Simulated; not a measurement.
# Computed properties of YbI$_{2}$

```yaml
crystal:
  lattice:
    - [0.00000, 3.89788, 3.89788]
    - [3.89788, 0.00000, 3.89788]
    - [3.89788, 3.89788, 0.00000]
  atoms:
    - { symbol: Yb, position: [0.00000, 0.00000, 0.00000] }
    - { symbol: I, position: [0.25000, 0.25000, 0.25000] }
    - { symbol: I, position: [0.75000, 0.75000, 0.75000] }
```

Atoms are numbered in the order listed.

The cell was built from the fluorite type and relaxed in the same program, and has space group Fm-3m; it needn't be a known or the stable phase.

Semilocal functionals without a Hubbard term describe localised f shells poorly; where the shell is localised, the real material differs.

Spin–orbit coupling is left out, though it moves levels of the heavy atoms by tenths of an eV or more.

Levels of theory: DFT, PBE, all-electron LAPW, scalar-relativistic; DFT, PBE, PAW with the program's default frozen-core files, scalar-relativistic.

For LAPW: a Γ-centred 9×9×9 k mesh, Fermi–Dirac smearing of 0.05 eV, basis error target 1 meV/atom, no spin polarisation. PAW takes a cutoff of 420 eV at this cell. The runs share mesh, smearing and spin set-up. Values come from LAPW unless marked.

```yaml
Bader_charges_from_the_PAW_run: Yb1 +1.49, I2 -0.74 e
Pressure_at_this_cell: 0.04 GPa
Volume_per_atom: 39.48 Å³
```

Predict this quantity. Löwdin charges (with 0.08 e of the cell spilling out of the atomic basis, so their sizes and signs hang on that basis).

Yb1 0.22, I2 -0.07 e.

Give the computed value. Band gap.

0.49 eV, direct at X (0.5, 0, 0.5).

Run times: of two timed runs behind this (inputs of 3 atoms), the shorter needed 36 s of wall time and the longer 83 s, on one thread of Arm Neoverse V1. Launch command: `dft run input.yaml --threads 1 --pin off --max-ram 3072MiB --backend cpu --events-out ev --progress --plain --runs-dir out`. The hosts were shared, and the program was a development build.
